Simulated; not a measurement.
Theory: DFT PBE, scalar-relativistic, plane waves, PAW. All cells share a 420 eV cutoff and Γ-centred k meshes spaced at most about 0.3 Å⁻¹ (about 0.25 or finer for metals, 2π included). No spin polarisation.

Each guess is relaxed in cell and atoms at zero pressure, on a coarse mesh first where it starts far from rest and then on a converged one. The steps can't lower the symmetry of the start, but it can rise. Energies are static (0 K, no zero-point motion).

Two unrelaxed guesses for GaBiSe4:

A.

Space group P4/mmm (No. 123). a = 5.226 Å, b = 5.226 Å, c = 5.876 Å, α = 90.00°, β = 90.00°, γ = 90.00°
```
atom  site  symmetry       x       y       z
  Ga    1a     4/mmm  0.0000  0.0000  0.0000
  Bi    1d     4/mmm  0.5000  0.5000  0.5000
  Se    2e      mmm. 0.0000  0.5000  0.5000
  Se    1b     4/mmm  0.0000  0.0000  0.5000
  Se    1c     4/mmm  0.5000  0.5000  0.0000
```

B.

Space group F-43m (No. 216). a = 8.509 Å, b = 8.509 Å, c = 8.509 Å, α = 90.00°, β = 90.00°, γ = 90.00°
| atom | site | symmetry | x | y | z |
| --- | --- | --- | --- | --- | --- |
| Ga | 4d | -43m | 0.2500 | 0.2500 | 0.7500 |
| Bi | 4a | -43m | 0.0000 | 0.0000 | 0.0000 |
| Se | 16e | .3m | 0.8742 | 0.3742 | 0.8742 |

Question: Do they relax into the same structure? If not, which is lower?

Answer: No. A ends lower, by 0.31 eV/atom. A: P4/mmm at 26.7 Å³/atom → P4/mmm at 30.4 Å³/atom; B: F-43m at 25.7 Å³/atom → F-43m at 23.9 Å³/atom. Counting Se atoms around Bi and Ga (those within 1.25 times the shortest such distance or 1.15 times the sum of covalent radii; the shortest distance is added where it is long for a bond), the end of A has Ga 2, Bi 6 and the end of B has Ga 12 from 3.4 Å, Bi 12 from 3.4 Å. End of A. Conventional cell: a = 5.669 Å, c = 5.682 Å. Around Ga lie 2 Se at 2.84 Å; around Bi lie 6 Se at 2.83–2.84 Å; Se on a site of symmetry mmm is surrounded by 2 Bi at 2.83 Å and 2 Se at 2.83 Å; 2 more sites not described. End of B. Conventional cell: a = 8.313 Å. Ga has 12 Se at 3.44 Å and 4 Bi at 3.60 Å; Bi has 12 Se at 3.45 Å and 4 Ga at 3.60 Å; Se has 6 Se at 2.92–2.96 Å, 3 Ga at 3.44 Å and 3 Bi at 3.45 Å.

Ends held by symmetry can be saddle points. Neither end is the lowest form computed: that has space group P2/c (No. 13) and lies 0.38 eV/atom below the better end. Even the lowest of the cells shown lies +0.11 eV/atom against the elements. These runs have no spin–orbit coupling, which can matter for Bi. Some candidate types were left out of the draw beforehand, so a known form may be missing.
